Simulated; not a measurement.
# CuO: equation of state with PBE

Crystal: CuO.

```xyz
2
Lattice="2.8363 0.0000 0.0000 -1.4182 2.4563 0.0000 0.0000 0.0000 2.7681" Properties=species:S:1:pos:R:3 pbc="T T T"
Cu    0.0000    0.0000    0.0000
O     1.4182    0.8188    1.3841
```

Measurements of this composition are mostly on another form, of space group No. 15.

- Program: an electronic-structure code
- Task: equation of state
- Functional: PBE
- Potentials or basis: NC
- Cutoff: 1252 eV
- Density cutoff: 5007 eV
- k mesh: 11 × 11 × 10
- Occupations: fermi-dirac, width 0.05 eV
- Spin: no spin polarisation

- Equilibrium volume: 9.61 Å³/atom
- Bulk modulus at fixed shape and positions: 170 GPa
- Pressure derivative of the bulk modulus: 4.8

Energy against volume, from the lowest point:
```tsv
volume (Å³/atom)	energy (meV/atom)
9.064	18.21
9.257	7.24
9.450	1.36
9.643	0.00
9.836	2.67
10.028	8.92
10.221	18.36
```

All runs of the series together: 56 s on 2 threads of Arm Neoverse V1, on a shared host.

Caveat: the cell was scaled at fixed shape and fractional positions, which overstates the stiffness of a crystal with free parameters, most of all of layers and chains; the run has no spin polarisation.
